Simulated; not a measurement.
Level of theory: DFT PBE, scalar-relativistic, plane waves, PAW. All cells share a 420 eV cutoff and Γ-centred k meshes spaced at most about 0.3 Å⁻¹ (2π included). No spin polarisation.

All energies are static (0 K, no zero-point motion).

Compare these two cells of Cd₅HgSe₆, each relaxed at this level.

A.

Space group P-4m2 (No. 115). a = 4.392 Å, b = 4.392 Å, c = 18.586 Å, α = 90.00°, β = 90.00°, γ = 90.00°
| atom | site | symmetry | x | y | z |
| --- | --- | --- | --- | --- | --- |
| Cd | 2e | 2mm. | 0.0000 | 0.0000 | 0.8321 |
| Cd | 2f | 2mm. | 0.5000 | 0.5000 | 0.3340 |
| Cd | 1d | -4m2 | 0.0000 | 0.0000 | 0.5000 |
| Hg | 1b | -4m2 | 0.5000 | 0.5000 | 0.0000 |
| Se | 2g | 2mm. | 0.5000 | 0.0000 | 0.9149 |
| Se | 2g | 2mm. | 0.5000 | 0.0000 | 0.2510 |
| Se | 2g | 2mm. | 0.0000 | 0.5000 | 0.4170 |

B.

Space group P3m1 (No. 156). a = 4.390 Å, b = 4.390 Å, c = 21.489 Å, α = 90.00°, β = 90.00°, γ = 120.00°
```csv
atom,site,symmetry,x,y,z
Cd,1a,3m.,0.0000,0.0000,0.9995
Cd,1b,3m.,0.3333,0.6667,0.8333
Cd,1c,3m.,0.6667,0.3333,0.6671
Cd,1a,3m.,0.0000,0.0000,0.5007
Cd,1c,3m.,0.6667,0.3333,0.1655
Hg,1b,3m.,0.3333,0.6667,0.3337
Se,1b,3m.,0.3333,0.6667,0.9582
Se,1c,3m.,0.6667,0.3333,0.7920
Se,1a,3m.,0.0000,0.0000,0.6257
Se,1b,3m.,0.3333,0.6667,0.4596
Se,1c,3m.,0.6667,0.3333,0.2905
Se,1a,3m.,0.0000,0.0000,0.1244
```

Question: Which arrangement of the elements on these sites is preferred, and by what margin?

Answer: They are level within the accuracy (under 1 meV/atom apart). The two share one framework of sites and differ in which element sits where. A has Cd and Hg ordered on zinc blende sites, space group P-4m2 (No. 115), 29.9 Å³/atom and a gap of 0.20 eV on its mesh; B has Cd and Hg ordered on zinc blende sites, space group P3m1 (No. 156), 29.9 Å³/atom and a gap of 0.09 eV. Counting Se atoms around Cd and Hg (those within 1.25 times the shortest such distance or 1.15 times the sum of covalent radii, 1.27 where that leaves under three), A and B both have Cd 4, Hg 4. In A, Cd on a site of symmetry 2mm has 4 Se at 2.68 Å; around Hg lie 4 Se at 2.71 Å; around Se on its first site lie 2 Cd at 2.68 Å and 2 Hg at 2.71 Å; 4 more sites not described. In B, around Cd on its first site lie 4 Se at 2.68–2.69 Å; Hg has 4 Se at 2.70–2.71 Å; Se on its first site has 4 Cd at 2.68–2.69 Å; 9 more sites not described. Both come from invented guesses.

Spin–orbit coupling, which can matter for Hg, is left out. Kohn–Sham gaps at this level usually fall short of measured ones. The missing spin–orbit coupling can work the other way here. Cells relaxed within their symmetry can be saddle points.
